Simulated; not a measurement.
Level of theory: DFT PBE, scalar-relativistic, plane waves, PAW. Settings: cutoff 420 eV, Γ-centred meshes spaced at most about 0.3 Å⁻¹, and about 0.25 Å⁻¹ or finer for metals (2π included), Gaussian smearing. Spin is collinear in cells that carry moments; the others ran without spin or lost their moments.

All energies are static (0 K, no zero-point motion).

Question: Order these relaxed structures of WF3 by energy, lowest first, with the energy over the lowest of them.
1.
(parallel moments up to 1.5 μB)
Space group P6_3/mmc (No. 194). a = 4.038 Å, b = 4.038 Å, c = 6.558 Å, α = 90.00°, β = 90.00°, γ = 120.00°
```tsv
atom	site	symmetry	x	y	z
W	2c	-6m2	0.3333	0.6667	0.2500
F	2b	-6m2	0.0000	0.0000	0.2500
F	4f	3m.	0.3333	0.6667	0.5579
```

2.
(no moments)
Space group P2_1/m (No. 11). a = 6.433 Å, b = 2.656 Å, c = 7.675 Å, α = 90.00°, β = 114.47°, γ = 90.00°
```tsv
atom	site	symmetry	x	y	z
W	2e	m	0.1514	0.7500	0.1570
F	2e	m	0.4403	0.2500	0.2830
F	2e	m	0.2191	0.2500	0.9522
F	2e	m	0.9166	0.7500	0.6677
```

Answer: 2 (0 meV/atom), 1 (511 meV/atom). Counting F atoms around W (those within 1.25 times the shortest such distance or 1.15 times the sum of covalent radii, 1.27 where that leaves under three; a plus sign parts nearer from farther groups): cell 2 has W 7; cell 1 has W 2+3. Both come from invented guesses. The lowest form computed isn't among them: it has space group C2/m (No. 12), 14.0 Å³/atom and lies 234 meV/atom below the best shown.

No dispersion correction is applied, so the spacing and binding between layers, chains or molecules are poorly described (P2_1/m), and this can change margins and order among such cells. Spin–orbit coupling, which can matter for W, is left out. A magnetic state wasn't ruled out in cells without spin, among them P2_1/m. Another magnetic order may lie lower. Cells relaxed within their symmetry can be saddle points. Some types were kept out of the candidates beforehand, so the set may lack a known form.
